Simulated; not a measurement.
Theory: DFT PBE, scalar-relativistic, plane waves, PAW. The final run on the 9-atom cell used 420 eV, a Γ-centred 6×6×6 mesh, 0.02 eV smearing and no spin polarisation.

Formation energies are uncorrected and count from the elements' standard states at the same level.

Task: Propose a candidate for a hexagonal semiconductor that holds F and 2 more elements, with a gap near 2.0 eV, a formation energy near −2.74 eV/atom and about 17 Å³ per atom, in a cell of 9 atoms. Its symmetry should be P-6m2 (No. 187).

Result: SrAl2F6, space group P-6m2 (No. 187). Sr has 12 F at 2.93 Å and 3 Al at 3.10 Å; Al on its first site is surrounded by 6 F at 1.84 Å and 3 Sr at 3.10 Å; Al on its second site is surrounded by 6 F at 2.53 Å (long contacts); F has 1 Al at 1.84 Å, 1 F at 2.32 Å, 2 F at 2.48 Å, 1 Al at 2.53 Å, 2 F at 2.89 Å and 2 Sr at 2.93 Å.

```cif
data_structure
_symmetry_space_group_name_H-M 'P-6m2'
_symmetry_Int_Tables_number 187
_cell_length_a 5.3700
_cell_length_b 5.3700
_cell_length_c 6.1286
_cell_angle_alpha 90.000
_cell_angle_beta 90.000
_cell_angle_gamma 120.000
_cell_volume 153.05
loop_
_atom_site_label
_atom_site_type_symbol
_atom_site_symmetry_multiplicity
_atom_site_Wyckoff_symbol
_atom_site_fract_x
_atom_site_fract_y
_atom_site_fract_z
_atom_site_occupancy
Sr1 Sr 1 a 0.00000 0.00000 0.00000 1
Al1 Al 1 e 0.66667 0.33333 0.00000 1
Al2 Al 1 d 0.33333 0.66667 0.50000 1
F1 F 6 n 0.51266 0.02532 0.81059 1
```

* Volume per atom: 17.01 Å³
* Density: 2.77 g/cm³
* Energy over the elements: −2.743 eV/atom
* Gap on the 6×6×6 mesh of the 9-atom cell: 1.99 eV

The cell was found from a structure generator's guess, not taken from experiment. The answer needn't be unique; the calculation gave this one.

Kohn–Sham gaps at this level usually fall short of measured ones. A structure relaxed within its symmetry needn't be a true minimum.

Wall-clock times with 9 atoms in the input, where recorded: PBE single point (2 runs), 18 s to 1.9 min each; PBE cell relaxation (2 runs), 2.4 to 7.6 min each. They ran on one thread of Intel Xeon at 2.5 GHz (Skylake/Cascade Lake). Launch command: `dft run input.yaml --threads 1 --pin off --max-ram 2560MiB --backend cpu --events-out ev --progress --plain --runs-dir out`. The times give a sense of scale, and aren't a controlled comparison. The hosts were shared with other jobs. The program was a development build.
